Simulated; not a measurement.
This CaGe2S4 structure is the end of a relaxation. The cell was found from a structure generator's guess, not taken from experiment.

These are results of an electronic-structure code, DFT PBE+D3(BJ), scalar-relativistic, plane waves, PAW, not measurements. Cutoff 420 eV, Γ-centred mesh, Gaussian smearing, no spin polarisation.

```xyz
7
Lattice="3.6528 0.0000 0.0000 -1.8264 3.1634 0.0000 0.0000 0.0000 12.1938" Properties=species:S:1:pos:R:3 pbc="T T T"
Ca    0.0000    2.1089    4.5630
Ge    0.0000    0.0000    1.1017
Ge    0.0000    2.1089    7.9798
S     0.0000    2.1089   12.0169
S     1.8264    1.0545    2.8134
S     0.0000    0.0000    6.3451
S     1.8264    1.0545    9.2258
```

Formation energies are uncorrected and refer to the elements' standard structures at the same level.

Task: Find its symmetry and describe it.

Result: P3m1 (No. 156). Conventional cell: a = 3.653 Å, c = 12.194 Å. Ca is surrounded by 6 S at 2.74–2.76 Å; Ge on its first site is surrounded by 3 S at 2.47 Å and 3 S at 2.72 Å; around Ge on its second site lie 3 S at 2.45 Å and 3 S at 2.67 Å; S on its first site is surrounded by 3 Ge at 2.47 Å; 3 more sites not described.

Task: What is its formation energy per atom?

Result: −0.72 eV/atom. Whether it is stable depends on the other phases of the system, which aren't compared here.

Task: Is it a metal?

Result: Yes, bands cross the Fermi level on the 12×12×4 mesh.

The last run used a 12×12×4 mesh (in the run's order of axes) for its 7-atom cell and Gaussian smearing of 0.10 eV. A later test with randomly moved atoms came back to the same energy, though modes that don't fit the test's cell weren't probed.

Wall times with 7 atoms in the input, where recorded: PBE+D3(BJ) single point, 4.7 s; PBE+D3(BJ) cell relaxation (2 runs), 40 s to 3.6 min each. They ran on one thread of Arm Neoverse V2. Launch command: `dft run input.yaml --threads 1 --pin off --max-ram 2560MiB --backend cpu --events-out ev --progress --plain --runs-dir out`. This isn't a like-for-like benchmark. The hosts were shared, so the times are rough. The program was a development build.
